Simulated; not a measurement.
# What a trial cell of Nb₃Br relaxes into

Theory: DFT PBE, scalar-relativistic, plane waves, PAW. Cutoff 420 eV, Γ-centred k mesh, Gaussian smearing, no spin polarisation in the final step.

The start puts Nb₃Br on the anti-AlF3 structure type (R-3c, No. 167), with Br in place of Al, Nb in place of F, at a guessed volume.

```
Nb Br
1.0
     3.07124    1.77318    5.16854
    -3.07124    1.77318    5.16854
     0.00000   -3.54636    5.16854
Nb Br
6 2
Direct
  0.17750 0.32250 0.75000
  0.75000 0.17750 0.32250
  0.32250 0.75000 0.17750
  0.82250 0.67750 0.25000
  0.25000 0.82250 0.67750
  0.67750 0.25000 0.82250
  0.50000 0.50000 0.50000
  0.00000 0.00000 0.00000
```

Steps on the 3×3×3 mesh (8 atoms). 10 of 11 steps are shown, and the free energy counts from the last. Trial steps that were taken back and renewals of the plane-wave basis can be among the rows.

```tsv
step	ΔF (meV/atom)	V (Å³/atom)	P (GPa)	largest force component (eV/Å)
1	1537.3	21.11	30.36	2.895
2	966.9	24.08	-0.91	1.574
3	723.6	23.33	-5.45	1.418
4	455.8	21.91	-6.59	1.454
5	189.6	20.50	-4.45	1.381
6	26.2	19.30	4.21	0.319
7	74.5	21.25	-1.69	1.419
8	5.6	19.50	2.72	0.093
9	0.0	19.93	-0.06	0.043
11	0.0	19.97	-0.10	0.004
```

A final relaxation ran on a 6×6×6 mesh. The relaxed crystal, R-3c (No. 167):

```cif
data_structure
_symmetry_space_group_name_H-M 'R-3c:H'
_symmetry_Int_Tables_number 167
_cell_length_a 6.1475
_cell_length_b 6.1475
_cell_length_c 14.6316
_cell_angle_alpha 90.000
_cell_angle_beta 90.000
_cell_angle_gamma 120.000
_cell_volume 478.88
loop_
_atom_site_label
_atom_site_type_symbol
_atom_site_symmetry_multiplicity
_atom_site_Wyckoff_symbol
_atom_site_fract_x
_atom_site_fract_y
_atom_site_fract_z
_atom_site_occupancy
Nb1 Nb 18 e 0.92709 0.33333 0.08333 1
Br1 Br 6 b 0.33333 0.66667 0.16667 1
```

For Nb₃Br, the volume per atom is 19.95 Å³. The density is 7.46 g/cm³ and the energy over the elements is 0.63 eV/atom. The gap on the 6×6×6 mesh is 0 eV (a metal).

The zero of energy is the elements' standard structures at the same level; no fitted shifts are applied.

The final run used a 6×6×6 mesh on its 8-atom cell and 0.10 eV smearing. For metals, differences of a few meV/atom aren't resolved.

A structure relaxed within its symmetry needn't be a true minimum.

Cost: 3 runs of about 3.7 core-minutes in all, on Arm Neoverse V1 (shared hosts).